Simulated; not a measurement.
## HfZrSe₄: stable or not

It was reached by relaxing an invented guess, and it needn't be the stable form of this composition.

These are results of DFT PBE, scalar-relativistic, plane waves, PAW, not measurements. Settings of the last relaxation (6-atom cell): 420 eV, 12×12×4 k points, Gaussian smearing of 0.02 eV, no spin polarisation.

```xyz
6
Lattice="3.7855 0.0000 0.0000 -1.8928 3.2784 0.0000 0.0000 0.0000 13.9292" Properties=species:S:1:pos:R:3 pbc="T T T"
Zr    0.0000    0.0000    0.0000
Hf    0.0000    0.0000    6.9646
Se    0.0000    2.1856   12.3404
Se    0.0000    2.1856    5.3944
Se    1.8928    1.0928    8.5348
Se    1.8928    1.0928    1.5887
```

Energies over the elements count from the elements' standard structures at the same level, with no fitted energy shifts.

Question: These tests were run: energy against the elements; phonons on a 2×2×1 q mesh; elastic tensor. What do they show?

Answer:

```csv
test,result
energy against the elements,−1.351 eV/atom
phonons on a 2×2×1 q mesh,no imaginary mode on the mesh
elastic tensor,least eigenvalue 1 GPa
```

It fails none of these tests. Whether a mixture of other phases lies lower isn't tested here.

No dispersion correction is applied, so the spacing and binding between layers, chains or molecules are poorly described. These runs have no spin–orbit coupling, which can matter for Hf. The reference form of Se is held partly by dispersion forces, which this level lacks. The run for the phonons used a 12×12×4 k mesh. The run for the elastic tensor used a 12×12×4 k mesh.

Wall time of the runs, where recorded: PBE single point (6 atoms), 1.3 s; PBE cell relaxation (6 atoms), 12 s; PBE elastic-constant run (6 atoms), 14 min; PBE phonon run, 18 min. They ran on 4 threads of Intel Xeon 6975P-C (Granite Rapids). The times give a sense of scale, and aren't a controlled comparison. The hosts were shared, so the times are rough. The program was a development build.
